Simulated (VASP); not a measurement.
# Na: spin susceptibility from a Zeeman field

Na, Im-3m (no. 229), 1 atom in the cell. PBEsol, Zeeman field on the spins; PAW potentials Na_pv (PBE set).

BEXT (eV): 0.005.

## Input

INCAR.step1:
```
  ALGO = Normal
  EDIFF = 1E-8
  ENCUT = 600
  GGA = PS
  ISMEAR = -5
  ISPIN = 2
  LASPH = True
  LCHARG = True
  LMAXMIX = 4
  LORBIT = 11
  LREAL = False
  LWAVE = False
  MAGMOM = 1*0
  NBANDS = 10
  NELM = 200
  PREC = Accurate
  SIGMA = 0.1
```

INCAR.step2, as INCAR.step1 but for:
```
- LCHARG = True
+ BEXT = -0.005
+ ICHARG = 11
+ LCHARG = False
```

INCAR.step3, as INCAR.step2 but for:
```
- BEXT = -0.005
+ BEXT = 0.005
```

INCAR.step4, as INCAR.step3 but for:
```
- BEXT = 0.005
- ICHARG = 11
+ BEXT = -0.005
+ ICHARG = 1
```

INCAR.step5, as INCAR.step4 but for:
```
- BEXT = -0.005
+ BEXT = 0.005
```

KPOINTS:
```
Automatic mesh
0
Gamma
  28 28 28
  0 0 0
```

POSCAR:
```
Na
1.0
   -2.1410000000      2.1410000000      2.1410000000
    2.1410000000     -2.1410000000      2.1410000000
    2.1410000000      2.1410000000     -2.1410000000
Na
1
Direct
    0.0000000000      0.0000000000      0.0000000000
```

Commands (each step's output is kept before the next begins):
```
cat potpaw_PBE.64/Na_pv/POTCAR > POTCAR
cp INCAR.step1 INCAR
mpirun -np 4 vasp_std > vasp.out
cp INCAR.step2 INCAR
mpirun -np 4 vasp_std > vasp.out
cp INCAR.step3 INCAR
mpirun -np 4 vasp_std > vasp.out
cp INCAR.step4 INCAR
mpirun -np 4 vasp_std > vasp.out
cp INCAR.step5 INCAR
mpirun -np 4 vasp_std > vasp.out
```

## Result

- Spin response (muB per atom per eV): 0.80
- Stoner enhancement: 1.63
- Spin susceptibility (1e-6 emu per mole of atoms): 26

Spin moment in the field:

| BEXT (eV) | Density fixed (muB) | Density relaxed (muB) |
|---|---|---|
| -0.005 | 0.0025 | 0.0040 |
| 0.005 | -0.0025 | -0.0040 |

BEXT raises the spin-up levels and lowers the spin-down ones by its value.

VASP 6.6.1 took 707 s on 4 cores (Intel Xeon Platinum 8488C (Sapphire Rapids)), a shared host.
